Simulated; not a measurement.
The calculation used an electronic-structure code, DFT PBE, scalar-relativistic, plane waves, PAW. Settings: cutoff 420 eV, Γ-centred meshes spaced at most about 0.3 Å⁻¹ (2π included), Gaussian smearing. No spin polarisation in the final relaxations.

Temperature and zero-point effects are left out. All come from trial cells, and lower structures may exist.

Task: Which of these relaxed structures of SnGe3O4 is the lowest in energy?
A.

Space group I4mm (No. 107). a = 5.208 Å, b = 5.208 Å, c = 9.511 Å, α = 90.00°, β = 90.00°, γ = 90.00°
| atom | site | symmetry | x | y | z |
| --- | --- | --- | --- | --- | --- |
| Sn | 2a | 4mm | 0.0000 | 0.0000 | 0.3784 |
| Ge | 4b | 2mm. | 0.0000 | 0.5000 | 0.1403 |
| Ge | 2a | 4mm | 0.5000 | 0.5000 | 0.3534 |
| O | 8c | ..m | 0.7459 | 0.2541 | 0.2469 |

B.

Space group P1 (No. 1). a = 5.077 Å, b = 5.668 Å, c = 6.353 Å, α = 107.39°, β = 112.82°, γ = 91.21°
```json
{"atom": "Sn", "site": "1a", "symmetry": "1", "x": "0.4076", "y": "0.4134", "z": "0.7453"}
{"atom": "Ge", "site": "1a", "symmetry": "1", "x": "0.6901", "y": "0.0833", "z": "0.2806"}
{"atom": "Ge", "site": "1a", "symmetry": "1", "x": "0.0908", "y": "0.5894", "z": "0.2818"}
{"atom": "Ge", "site": "1a", "symmetry": "1", "x": "0.8082", "y": "0.9054", "z": "0.7085"}
{"atom": "O", "site": "1a", "symmetry": "1", "x": "0.9112", "y": "0.8479", "z": "0.4290"}
{"atom": "O", "site": "1a", "symmetry": "1", "x": "0.4642", "y": "0.6629", "z": "0.5621"}
{"atom": "O", "site": "1a", "symmetry": "1", "x": "0.0116", "y": "0.3462", "z": "0.4203"}
{"atom": "O", "site": "1a", "symmetry": "1", "x": "0.6163", "y": "0.1515", "z": "0.5725"}
```

Result: B. It has space group P1 (No. 1); the next, A, with space group I4mm (No. 107), lies 101 meV/atom higher. Counting O atoms around Ge and Sn (those within 1.25 times the shortest such distance or 1.15 times the sum of covalent radii, 1.27 where that leaves under three), the lowest has Sn 3, Ge 3 and the next has Sn 4, Ge 4.

No dispersion correction is applied, so the spacing and binding between layers, chains or molecules are poorly described (P1, I4mm), and this can change margins and order among such cells. Cells relaxed within their symmetry can be saddle points. The P1 cell of SnGe3O4 came from shaking the I4mm one. Some types were kept out of the candidates beforehand, so the set may lack a known form.

Timing: of two of the runs behind this (PBE cell relaxation; inputs of 8 atoms), the shorter needed 8.8 min of wall time and the longer 16 min, on one thread of Intel Xeon at 2.5 GHz (Skylake/Cascade Lake). Launch command: `dft run input.yaml --threads 1 --pin off --max-ram 2560MiB --backend cpu --events-out ev --progress --plain --runs-dir out`. The hosts were shared with other jobs. The program was a development build.
